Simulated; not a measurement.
# Trial structures of TiIn5: starts and ends

Level of theory: DFT PBE, scalar-relativistic, plane waves, PAW. All cells share a 420 eV cutoff and Γ-centred k meshes spaced at most about 0.3 Å⁻¹ (about 0.25 or finer for metals, 2π included). Collinear spin in cells that started with moments and kept them past the coarse steps, no spin elsewhere.

Each guess was relaxed in cell and atoms at zero pressure, within the symmetry of its start. These are static total energies at zero pressure. Coordination counts all near atoms (those within 1.25 times the shortest distance at each site; a plus sign parts nearer from farther groups; a slash parts the counts of unlike sites).

| guess | made from | start group | V start (Å³/atom) | end group | V end (Å³/atom) | coordination at the end | gap on mesh (eV) | largest moment (μB) | E over the lowest end (meV/atom) |
| --- | --- | --- | --- | --- | --- | --- | --- | --- | --- |
| 1 | YZn5 type | P6/mmm | 24.2 | P6/mmm | 27.9 | Ti 6+12, In 4+4/12 | 0 | 1.9 | 289 |
| 2 | random cell | I4/mmm | 26.1 | I4/mmm | 32.2 | Ti 4+2, In 4/6 | 0 | - | 205 |
| 3 | Mg5Cu type | P-62m | 28.8 | P-62m | 24.6 | Ti 6+6, In 6+6/8+4 | 0 | 0.6 | 0 |
| 4 | LuCu5 type | F-43m | 22.9 | ? | ? | ? | ? | ? | ? |

Guess 4 as it starts:

```
Ti In
1.0
     0.00000    4.09486    4.09486
     4.09486    0.00000    4.09486
     4.09486    4.09486    0.00000
Ti In
1 5
Direct
  0.00000 0.00000 0.00000
  0.37500 0.37500 0.87500
  0.37500 0.87500 0.37500
  0.87500 0.37500 0.37500
  0.37500 0.37500 0.37500
  0.75000 0.75000 0.75000
```

**Question.** Predict the end of this guess and its energy over the lowest end.

**Answer.** It ends in space group F-43m (No. 216), with a = 8.474 Å, 25.4 Å³/atom and no gap, with moments up to 1.6 μB. It lies 138 meV/atom over the lowest end, above guess 3 and below guess 2. Counting all near atoms, this end has Ti 16, In 6+6/16 and the lowest (guess 3) has Ti 6+6, In 6+6/8+4.

```
CELL_PARAMETERS angstrom
0.00000 4.23710 4.23710
4.23710 0.00000 4.23710
4.23710 4.23710 0.00000
ATOMIC_POSITIONS crystal
Ti 0.00000 0.00000 0.00000
In 0.37478 0.87566 0.37478
In 0.37478 0.37478 0.87566
In 0.37478 0.37478 0.37478
In 0.87566 0.37478 0.37478
In 0.75000 0.75000 0.75000
```

Formation energies are uncorrected and refer to the elements' standard structures at the same level.

**Question.** Is the lowest end bound against the elements?

**Answer.** No: its formation energy is +0.13 eV/atom. The separate elements lie lower, so it is unstable against them.

Another magnetic order may lie lower. Cells relaxed within their symmetry can be saddle points. A lower structure may well exist outside this small set. Some structure types and database cells were kept out of the candidates from the start, so a known form may be missing.

Cost: 4 of the runs behind this (PBE cell relaxation; inputs of 6 atoms) needed 55 s to 3.8 min of wall time each, on one thread of Intel Xeon 6975P-C (Granite Rapids). Launch command: `dft run input.yaml --threads 1 --pin off --max-ram 2560MiB --backend cpu --events-out ev --progress --plain --runs-dir out`. The hosts were shared, so the times are rough. The program was a development build.
